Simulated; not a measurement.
**NbP (zincblende): a single-point run**

The task is a single-point run on NbP (zincblende). The structure is shown as the input types it.

Computed with an electronic-structure code (DFT PBEsol, scalar-relativistic, plane waves, PAW, unless a step's input says otherwise).

1 further run of the same task is left out (it didn't finish).

## Step 1: The starting structure

Symmetry: F-43m, No. 216, cubic system. The conventional cell has a = 5.527 Å, b = 5.527 Å, c = 5.527 Å, α = 90.00°, β = 90.00°, γ = 90.00°. Nb (site symmetry -43m) has 4 P at 2.39 Å as nearest neighbours. P (site symmetry -43m) has 4 Nb at 2.39 Å as nearest neighbours.

Coordinates:

```cif
data_structure
_symmetry_space_group_name_H-M 'P 1'
_symmetry_Int_Tables_number 1
_cell_length_a 3.9080
_cell_length_b 3.9080
_cell_length_c 3.9080
_cell_angle_alpha 60.000
_cell_angle_beta 60.000
_cell_angle_gamma 60.000
_cell_volume 42.21
loop_
_atom_site_label
_atom_site_type_symbol
_atom_site_fract_x
_atom_site_fract_y
_atom_site_fract_z
_atom_site_occupancy
Nb1 Nb 0.00000 0.00000 0.00000 1
P1 P 0.25000 0.25000 0.25000 1
```

## Step 2: The run

File input.yaml:

```yaml
crystal:
  lattice:
    - [0.0, 2.7634058242, 2.7634058242]
    - [2.7634058242, 0.0, 2.7634058242]
    - [2.7634058242, 2.7634058242, 0.0]
  atoms:
    - { symbol: Nb, position: [0.0, 0.0, 0.0] }
    - { symbol: P, position: [0.25, 0.25, 0.25] }
basis:
  ecutwfc: 420
  ecutrho_ratio: 4
kpoints:
  mp_grid: { grid: [10, 10, 10] }
hamiltonian:
  xc: pbesol
scf:
  occupations: { method: gaussian, width: 0.05 }
  convergence: { dr2_threshold: 1.0e-14 }
  max_iter: 80
output:
  forces: true
  stress: true
```

The run is started by

```bash
$ dft run input.yaml --threads 4 --pin off --max-ram 4096MiB --backend cpu --events-out ev --progress --plain --runs-dir out
```

What happens when this is run?

The program finished normally. That alone doesn't make the input a sound one.

In the input, scf.convergence.dr2_threshold is 1.0e-14. What could go wrong: threshold needlessly tight. Once met, so tight a threshold does no harm; it costs cycles.

The test: delete scf.convergence.dr2_threshold (the default then holds).

Timing: of two timed runs behind this (inputs of 2 atoms), the shorter took 1.5 s of wall time and the longer 1.7 s, on 4 threads (processor not recorded). Among them: PBEsol single point, 1.5 s. The program was a development build.
